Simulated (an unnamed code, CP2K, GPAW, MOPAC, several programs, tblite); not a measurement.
## CdSnAs2 (ordering on wurtzite) from semi-empirical methods to plane-wave DFT

An ordered 4-atom cell of CdSnAs2 on the wurtzite lattice (P3m1), relaxed with r2SCAN in the unnamed code, was computed with several methods. The symmetry is P3m1 (No. 156, trigonal); a = 4.330 Å, c = 7.076 Å in the conventional setting, 28.72 Å³ an atom. Cd has 4 As at 2.58–2.78 Å; Sn has 4 As at 2.56–2.73 Å; As has 3 Sn at 2.73 Å and 1 Cd at 2.78 Å; As has 1 Sn at 2.56 Å and 3 Cd at 2.58 Å. (Calculated; spin-unpolarised; the phase may be known or hypothetical.)

```cif
data_structure
_symmetry_space_group_name_H-M 'P3m1'
_symmetry_Int_Tables_number 156
_cell_length_a 4.3301
_cell_length_b 4.3301
_cell_length_c 7.0759
_cell_angle_alpha 90.000
_cell_angle_beta 90.000
_cell_angle_gamma 120.000
_cell_volume 114.90
loop_
_atom_site_label
_atom_site_type_symbol
_atom_site_symmetry_multiplicity
_atom_site_Wyckoff_symbol
_atom_site_fract_x
_atom_site_fract_y
_atom_site_fract_z
_atom_site_occupancy
Cd1 Cd 1 b 0.33333 0.66667 0.97506 1
Sn1 Sn 1 c 0.66667 0.33333 0.52265 1
As1 As 1 b 0.33333 0.66667 0.36757 1
As2 As 1 c 0.66667 0.33333 0.88472 1
```

Gaps and times are for a single point on this cell; volume and bulk modulus come from each method's own relaxation or energy curve at fixed shape, which is too stiff where a cell has free coordinates or axes. Times are rough, from shared hosts (Arm Neoverse V2), and each method has its own mesh and cell size. A double dagger marks a value from a curve with shape and coordinates held. PM7 (MOPAC): levels, charges or heat of formation failed a check of plausibility, so no values are given. PM6 (MOPAC), PM7 (MOPAC), GFN1-xTB (tblite) treat a cluster of cells at its zone centre, which samples few k points: where these miss a band edge, the gap comes out too large for that reason alone. Gaps from k meshes are read at a limited set of points (mesh, symmetry points, PBE's band edges), so each method's own least gap may be somewhat smaller. xTB and the PM methods were fitted mostly to molecules, and can miss a solid's gap by electronvolts. Minimal bases can be far off for gaps. d marks a direct gap, i an indirect one (no mark: not told apart), a dash a value that wasn't computed or didn't pass its checks.

```csv
method,kind,gap (eV),own volume (Å³/atom),bulk modulus (GPa),atoms computed,processor time
light PBE (260 eV and a coarse mesh),light plane-wave,overlap 0.28,–,–,4,3.8 s
GFN1-xTB (tblite),tight binding,0.04,28.46‡,44‡,72,–
PBE/SZV (CP2K),small basis,overlap 0.28,31.25‡,47‡,4,–
PM7 (MOPAC),semi-empirical,–,–,–,72,–
PBE/DZVP (CP2K),small basis,overlap 0.26,30.25‡,46‡,4,–
PBE/single zeta (GPAW),small basis,overlap 0.30,–,–,4,–
PBE,semilocal,overlap 0.29,29.73,47‡,4,33 s
PM6 (MOPAC),semi-empirical,2.89,–,–,72,–
r2SCAN,semilocal,overlap 0.25,28.72,54‡,4,71 s
```

Volumes against r2SCAN's: PBE +3.5 %.

Runs without a result: GFN2-xTB (tblite) (single point).

With PBE and r2SCAN the bands overlap or touch, or nearly. Semilocal functionals can close a real gap, so this doesn't show a metal; small gaps of other methods may in turn close between the points read or with spin-orbit coupling, and the solid may be a semimetal.

Spin-orbit coupling is left out, which matters wherever the heavy atoms make up the band edges.
